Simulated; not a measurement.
**Structure optimisation: iridium, dhcp**

Theory: DFT, r2SCAN, plane waves (500 eV) with PAW, scalar-relativistic. (PAW data from PBE, frozen cores regenerated.)

k-point mesh 13×13×4, Fermi-Dirac smearing 0.05 eV, starting moments 1.00 ×4 μB. Cell and atoms relax.

Starting structure:

```yaml
crystal:
  lattice:
    - [2.71486, 0.00000, 0.00000]
    - [-1.35743, 2.35114, 0.00000]
    - [0.00000, 0.00000, 8.86674]
  atoms:
    - { symbol: Ir, position: [0.00000, 0.00000, 0.00000] }
    - { symbol: Ir, position: [0.00000, 0.00000, 0.50000] }
    - { symbol: Ir, position: [0.33333, 0.66667, 0.25000] }
    - { symbol: Ir, position: [0.66667, 0.33333, 0.75000] }
```

Question: What cell does the relaxation end in?

Answer: P6_3/mmc with a = 2.719 Å, c = 8.893 Å (c/a = 3.271); 14.23 Å³ per atom against 14.15 at the start (0.6 %).

Question: How much energy does the relaxation gain?

Answer: 0.6 meV per atom.

Path of the relaxation (the plane waves are chosen anew near the end, which can shift the energy a little):

| step | E − E(final) (meV/atom) | V (Å³/atom) | P (GPa) | max force (eV/Å) |
| --- | --- | --- | --- | --- |
| 0 | 0.61 | 14.149 | 2.24 | 0.000 |
| 1 | 0.07 | 14.235 | -0.06 | 0.000 |
| 2 | 0.07 | 14.232 | 0.00 | 0.000 |
| 3 | 0.00 | 14.232 | 0.00 | 0.000 |

Question: Which magnetic state does it end in?

Answer: non-magnetic.

A run of the r2SCAN relaxation behind this (4 atoms in its input) took 2.4 min of wall time on 2 threads of Arm Neoverse V1, with a peak memory of 0.65 GiB. Launch command: `dft run input.yaml --threads 2 --pin off --max-ram 6144MiB --backend cpu --events-out ev --progress --plain --runs-dir out`. The host was shared, so the time is rough. The program was a development build.
